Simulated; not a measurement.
The calculation used an electronic-structure code, DFT PBE, scalar-relativistic, plane waves, PAW. All cells share a 420 eV cutoff and Γ-centred k meshes spaced at most about 0.3 Å⁻¹ (2π included). No spin polarisation.

Temperature and zero-point effects are left out.

Compare these two cells of WCl4F2, each relaxed at this level.

1.

```xyz
7
Lattice="-3.7417 5.2409 3.2803 3.7417 -5.2409 3.2803 3.7417 5.2409 -3.2803" Properties=species:S:1:pos:R:3 pbc="T T T"
W     0.0000    0.0000    6.5004
Cl    1.6561    0.0000    4.9279
Cl    2.0856    5.2409    1.6475
Cl    0.0000    2.2963    0.0288
Cl    0.0000    8.1855    0.0288
F     1.2939    0.0000    1.2996
F     2.4479    5.2409   -1.9808
```

2.

```xyz
7
Lattice="6.5603 0.0000 0.0000 3.1786 6.0117 0.0000 3.1673 2.0745 5.8543" Properties=species:S:1:pos:R:3 pbc="T T T"
W     6.3275    8.0526    5.8132
Cl    7.3895    6.3402    4.7389
Cl    8.6120    4.5142    1.3399
Cl    4.2859    3.6083    4.5740
Cl    7.9701    2.0464    4.3322
F     5.7466    1.3780    0.9069
F     4.5490    6.0384    1.2203
```

Problem. Which is lower in energy, and by how much?

Solution. They are level within the accuracy (1 meV/atom apart, with cell 2 the lower in these runs). Cell 1 has space group Imm2 (No. 44), 36.8 Å³/atom and a gap of 2.22 eV on its mesh; cell 2 has space group P1 (No. 1), 33.0 Å³/atom and a gap of 2.34 eV. Counting Cl or F atoms around W (for each partner element, those within 1.25 times its shortest distance or 1.15 times the sum of covalent radii, where it is the nearest in units of that sum or under 1.3), cell 1 and cell 2 both have W 6. Both come from invented guesses. The lowest form computed isn't among them: it has space group I4/mmm (No. 139), 32.4 Å³/atom and lies 7 meV/atom below the best shown.

No dispersion correction is applied, so the spacing and binding between layers, chains or molecules are poorly described (Imm2, P1), and this can change margins and order among such cells. Spin–orbit coupling, which can matter for W, is left out. Kohn–Sham gaps at this level usually fall short of measured ones. Cells relaxed within their symmetry can be saddle points. Some types were kept out of the candidates beforehand, so the set may lack a known form.
